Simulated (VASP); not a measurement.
**VASP 6.6.1, PBE dielectric-response calculation, Li2S (antifluorite)**

INCAR

```
LASPH = .TRUE.
IBRION = -1
LWAVE = .FALSE.
LEPSILON = .TRUE.
LREAL = .FALSE.
GGA = PE
NBANDS = 13
LCHARG = .FALSE.
ISIF = 2
SIGMA = 0.01
ISMEAR = 0
PREC = Accurate
NELM = 120
EDIFF = 1E-8
ENCUT = 520
NSW = 0
```

KPOINTS

```
KPOINTS created by Atomic Simulation Environment
0
Gamma
10 10 10
0 0 0
```

POSCAR

```
S  Li
 1.0000000000000000
    -0.0000000000000000    2.8452942294682249    2.8452942294682249
     2.8452942294682249    0.0000000000000000    2.8452942294682249
     2.8452942294682249    2.8452942294682249   -0.0000000000000000
 S   Li
   1   2
Cartesian
 -0.0000000000000000  0.0000000000000000  0.0000000000000000
  1.4226471147341122  1.4226471147341122  1.4226471147341122
  4.2679413442023364  4.2679413442023364  4.2679413442023364
```

VASP ran with the recommended PBE PAW datasets (12 valence electrons in the cell).

Command

```
mpirun -np 1 vasp_std
```

From OUTCAR

```
k-points           NKPTS =     47   k-points in BZ     NKDIM =     47   number of bands    NBANDS=     13

   NELECT =      12.0000    total number of electrons

   dimension x,y,z NGX =    30 NGY =   30 NGZ =   30
   dimension x,y,z NGXF=    60 NGYF=   60 NGZF=   60

  energy-cutoff  :      520.00
  volume of cell :       46.07
      direct lattice vectors                 reciprocal lattice vectors
     0.000000000  2.845294229  2.845294229    -0.175728751  0.175728751  0.175728751
     2.845294229  0.000000000  2.845294229     0.175728751 -0.175728751  0.175728751
     2.845294229  2.845294229  0.000000000     0.175728751  0.175728751 -0.175728751

 k-points in reciprocal lattice and weights: KPOINTS created by Atomic Simulation Env
   0.00000000  0.00000000  0.00000000       0.001
   0.10000000  0.00000000  0.00000000       0.008
   0.20000000  0.00000000  0.00000000       0.008
   0.30000000  0.00000000  0.00000000       0.008
   0.40000000  0.00000000  0.00000000       0.008
   0.50000000  0.00000000  0.00000000       0.004
   0.10000000  0.10000000  0.00000000       0.006
   0.20000000  0.10000000  0.00000000       0.024
   ...

 E-fermi :   1.6785

 k-point     1 :       0.0000    0.0000    0.0000
  band No.  band energies     occupation
      1     -42.6840      2.00000
      2     -42.6406      2.00000
      3      -9.5445      2.00000
      4       1.4886      2.00000
      5       1.4886      2.00000
      6       1.4886      2.00000
      7       5.7844      0.00000
      8       7.7198      0.00000
      9       7.7198      0.00000
     10       7.7198      0.00000
     11      12.6780      0.00000
     12      12.6780      0.00000
     13      13.9348      0.00000

 k-point     2 :       0.1000    0.0000    0.0000
  band No.  band energies     occupation
      1     -42.6829      2.00000
      2     -42.6417      2.00000
      3      -9.5076      2.00000
      4       1.0840      2.00000
      5       1.4303      2.00000
      6       1.4303      2.00000
      7       6.0828      0.00000
      8       7.8785      0.00000
      9       7.8785      0.00000
     10       7.9488      0.00000
     11      11.9242      0.00000
     12      11.9242      0.00000
     13      14.0289      0.00000

 k-point     3 :       0.2000    0.0000    0.0000
  band No.  band energies     occupation
      1     -42.6796      2.00000
      2     -42.6445      2.00000
      3      -9.4070      2.00000
      4       0.2356      2.00000
      5       1.2892      2.00000
      6       1.2892      2.00000
      7       6.6268      0.00000
      8       8.1932      0.00000
      9       8.1932      0.00000
     10       8.5617      0.00000
     11      11.3273      0.00000
     12      11.3273      0.00000
     13      14.3172      0.00000

 k-point     4 :       0.3000    0.0000    0.0000
  band No.  band energies     occupation
      1     -42.6746      2.00000
      2     -42.6491      2.00000
      3      -9.2734      2.00000
      4      -0.6003      2.00000
      5       1.1335      2.00000
      6       1.1335      2.00000
      7       7.1161      0.00000
      8       8.2821      0.00000
      9       8.2821      0.00000
     10       9.2603      0.00000
     11      11.6204      0.00000
     12      11.6204      0.00000
     13      14.7558      0.00000

 k-point     5 :       0.4000    0.0000    0.0000
  band No.  band energies     occupation
      1     -42.6683      2.00000
      2     -42.6549      2.00000
      3      -9.1565      2.00000
      4      -1.1859      2.00000
      5       1.0197      2.00000
      6       1.0197      2.00000
      7       7.4790      0.00000
      8       8.1444      0.00000
      9       8.1444      0.00000
     10       9.7505      0.00000
     11      12.7698      0.00000
     12      12.7698      0.00000
     13      15.1717      0.00000

 k-point     6 :       0.5000    0.0000    0.0000
  band No.  band energies     occupation
      1     -42.6615      2.00000
      2     -42.6614      2.00000
      3      -9.1095      2.00000
      4      -1.3956      2.00000
      5       0.9787      2.00000
      6       0.9787      2.00000
      7       7.6201      0.00000
      8       8.0656      0.00000
      9       8.0656      0.00000
     10       9.9212      0.00000
     11      14.3168      0.00000
     12      14.3169      0.00000
     13      14.5460      0.00000

 k-point     7 :       0.1000    0.1000    0.0000
  band No.  band energies     occupation
      1     -42.6825      2.00000
      2     -42.6420      2.00000
      3      -9.4955      2.00000
      4       1.1544      2.00000
      5       1.3084      2.00000
      6       1.3084      2.00000
      7       6.1734      0.00000
      8       7.7990      0.00000
      9       8.0479      0.00000
     10       8.0479      0.00000
     11      11.1272      0.00000
     12      12.8397      0.00000
     13      14.2821      0.00000

 k-point     8 :       0.2000    0.1000    0.0000
  band No.  band energies     occupation
      1     -42.6801      2.00000
      2     -42.6441      2.00000
      3      -9.4164      2.00000
      4       0.4934      2.00000
      5       1.1243      2.00000
      6       1.2403      2.00000
      7       6.5813      0.00000
      8       8.0379      0.00000
      9       8.4147      0.00000
     10       8.4582      0.00000
     11      10.5592      0.00000
     12      12.4773      0.00000
     13      14.5997      0.00000

 k-point     9 :       0.3000    0.1000    0.0000
  band No.  band energies     occupation
      1     -42.6758      2.00000
      2     -42.6479      2.00000
      3      -9.2936      2.00000
      4      -0.3259      2.00000
      5       0.9588      2.00000
      6       1.1079      2.00000
      7       7.0167      0.00000
      8       8.3167      0.00000
      9       8.6272      0.00000
     10       8.8597      0.00000
     11      10.8556      0.00000
     12      12.5112      0.00000
     13      14.9247      0.00000

 k-point    10 :       0.4000    0.1000    0.0000
  band No.  band energies     occupation
      1     -42.6701      2.00000
      2     -42.6531      2.00000
      3      -9.1699      2.00000
      4      -0.9787      2.00000
      5       0.8665      2.00000
      6       0.9391      2.00000
      7       7.3591      0.00000
      8       8.2162      0.00000
      9       8.5351      0.00000
     10       9.5588      0.00000
     11      11.7580      0.00000
     12      13.4091      0.00000
     13      15.1833      0.00000

 k-point    11 :       0.5000    0.1000    0.0000
  band No.  band energies     occupation
      1     -42.6637      2.00000
      2     -42.6592      2.00000
      3      -9.0979      2.00000
      4      -1.3076      2.00000
      5       0.7995      2.00000
      6       0.8703      2.00000
      7       7.5906      0.00000
      8       8.0902      0.00000
      9       8.3835      0.00000
     10      10.1156      0.00000
     11      12.8583      0.00000
     12      14.1021      0.00000
     13      14.9254      0.00000

 k-point    12 :      -0.4000    0.1000    0.0000
  band No.  band energies     occupation
      1     -42.6657      2.00000
      2     -42.6572      2.00000
      3      -9.1135      2.00000
      4      -1.2411      2.00000
      5       0.7341      2.00000
      6       0.9661      2.00000
      7       7.7699      0.00000
      8       7.9363      0.00000
      9       8.3621      0.00000
     10      10.0737      0.00000
     11      12.3282      0.00000
     12      13.9122      0.00000
     13      14.7436      0.00000

 k-point    13 :      -0.3000    0.1000    0.0000
  band No.  band energies     occupation
      1     -42.6720      2.00000
      2     -42.6514      2.00000
      3      -9.2084      2.00000
      4      -0.7967      2.00000
      5       0.7661      2.00000
      6       1.1273      2.00000
      7       7.4810      0.00000
      8       8.1408      0.00000
      9       8.4736      0.00000
     10       9.5153      0.00000
     11      10.9580      0.00000
     12      13.2705      0.00000
     13      15.0873      0.00000

 k-point    14 :      -0.2000    0.1000    0.0000
  band No.  band energies     occupation
      1     -42.6773      2.00000
      2     -42.6465      2.00000
      3      -9.3376      2.00000
      4      -0.0841      2.00000
      5       0.9011      2.00000
      6       1.3043      2.00000
      7       6.9915      0.00000
      8       8.3392      0.00000
      9       8.4268      0.00000
     10       8.7948      0.00000
     11      10.3966      0.00000
     12      12.4330      0.00000
     13      14.8976      0.00000

 ...

 MACROSCOPIC STATIC DIELECTRIC TENSOR (including local field effects in DFT)
 ------------------------------------------------------
           3.891190     0.000000    -0.000000
           0.000000     3.891190    -0.000000
           0.000000     0.000000     3.891190

 BORN EFFECTIVE CHARGES (including local field effects) (in |e|, cummulative output)
 ---------------------------------------------------------------------------------
 ion    1
    1    -1.89548     0.00000     0.00000
    2    -0.00000    -1.89548     0.00000
    3     0.00000     0.00000    -1.89548
 ion    2
    1     0.94774     0.00000     0.00000
    2     0.00000     0.94774     0.00000
    3     0.00000     0.00000     0.94774
 ion    3
    1     0.94774     0.00000     0.00000
    2     0.00000     0.94774     0.00000
    3     0.00000     0.00000     0.94774

  Total        0.0677495      0.0677495      0.0677495      0.0000000      0.0000000      0.0000000
  in kB        2.3561618      2.3561618      2.3561618      0.0000000      0.0000000      0.0000000
  external PRESSURE =       2.3561618 kB  Pullay stress =       0.0000000 kB

 POSITION                                       TOTAL-FORCE (eV/Angst)
 -----------------------------------------------------------------------------------
      0.00000      0.00000      0.00000         0.000000      0.000000      0.000000
      1.42265      1.42265      1.42265        -0.000000     -0.000000     -0.000000
      4.26794      4.26794      4.26794        -0.000000      0.000000      0.000000
 -----------------------------------------------------------------------------------
    total drift:                                0.000000     -0.000000      0.000000

  FREE ENERGIE OF THE ION-ELECTRON SYSTEM (eV)
  ---------------------------------------------------
  free  energy   TOTEN  =       -11.9956300328 eV

  energy  without entropy=      -11.9956300328  energy(sigma->0) =      -11.99563003
```

```yaml
ε∞_with_local_fields_xx_yy_zz: 3.89, 3.89, 3.89
mean_Born_charge_by_atom_in_the_order_of_the_cell: -1.90, 0.95, 0.95 e
```

The run took about 11 min on one core of a shared host (Intel Xeon Platinum 8488C) and held 0.29 GiB at most.
